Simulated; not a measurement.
A crystal relaxed with r2SCAN has space group P6_3mc (No. 186) and a = 4.312 Å, c = 7.079 Å.

```tsv
atom	site	x	y	z
In	2b	0.3333	0.6667	0.0002
Xx	2b	0.3333	0.6667	0.3748
```

r2SCAN gives a direct gap of 0.14 eV at Γ. The HSE06 gap is direct at Γ: 0.40 eV. Meshes: r2SCAN 12×12×4, HSE06 6×6×4.

Q: Which element is Xx?
A. Sb
B. As
C. N
D. P

A: B. Xx is As: InAs (wurtzite). In is surrounded by 4 As at 2.64–2.65 Å; As is surrounded by 4 In at 2.64–2.65 Å.

All values are calculated for a non-magnetic cell, which may be hypothetical.

No spin-orbit coupling is included; it can move band edges with weight on the heavy atoms by tenths of an eV.

The meshes of the hybrids are coarse, so their gaps aren't converged to the digits shown.

Time and hardware: 6 timed runs behind this (inputs of 4 atoms) took 14 s to 4.1 min of wall time each (median 27 s), on 2 threads of Arm Neoverse V1. The hosts were shared, so the times are rough. The program was a development build.
